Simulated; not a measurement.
Consider a crystal of NiGe2O5 in space group P4/mmm (No. 123), with Ni on 1d; Ge on 1a and 1b; O on 2g, 2e and 1c.

Level of theory: DFT PBE, scalar-relativistic, plane waves, PAW. Cutoff 420 eV, Γ-centred mesh, Gaussian smearing, collinear spin.

The zero of energy is the elements' standard structures at the same level (O₂ as a molecule); no fitted shifts are applied.

Q: Which cell and coordinates does it relax to?

A:

Space group P4/mmm (No. 123). a = 3.823 Å, b = 3.823 Å, c = 7.106 Å, α = 90.00°, β = 90.00°, γ = 90.00°
```csv
atom,site,symmetry,x,y,z
Ni,1d,4/mmm,0.5000,0.5000,0.5000
Ge,1a,4/mmm,0.0000,0.0000,0.0000
Ge,1b,4/mmm,0.0000,0.0000,0.5000
O,2g,4mm,0.0000,0.0000,0.7605
O,2e,mmm.,0.5000,0.0000,0.5000
O,1c,4/mmm,0.5000,0.5000,0.0000
```

Ni has 4 O at 1.91 Å; Ge on its first site is surrounded by 2 O at 1.70 Å and 4 O at 2.70 Å; Ge on its second site has 6 O at 1.85–1.91 Å; O on a site of symmetry 4mm has 1 Ge at 1.70 Å and 1 Ge at 1.85 Å; 2 more sites not described. Another local minimum with the same sites may exist.

Q: And its energy and gap?

A: The energy over the elements is −0.53 eV/atom, the gap on the 8×8×6 mesh of the 8-atom cell is 0 eV (a metal) and the net moment per atom is 0.19 μB. The moment by site is Ni 0.9; O 0.4 μB.

The last run used collinear spin and Gaussian smearing of 0.10 eV. In such compounds of Ni a zero gap at this level may well be an artefact, since no Hubbard U is applied. Another magnetic order may lie lower. A structure relaxed within its symmetry needn't be a true minimum. Another cell of the same search, in R-3m, lies 253 meV/atom lower, so this cell isn't the stable form at this level. Site moments count only spheres around the atoms; the net moment includes the space between them.

Time and hardware: 3 of the runs behind this (PBE cell relaxation; inputs of 8 atoms) took 1.8 to 13 min of wall time each, on one thread of Arm Neoverse V2. Launch command: `dft run input.yaml --threads 1 --pin off --max-ram 2560MiB --backend cpu --events-out ev --progress --plain --runs-dir out`. The hosts were shared, so the times are rough. The program was a development build.
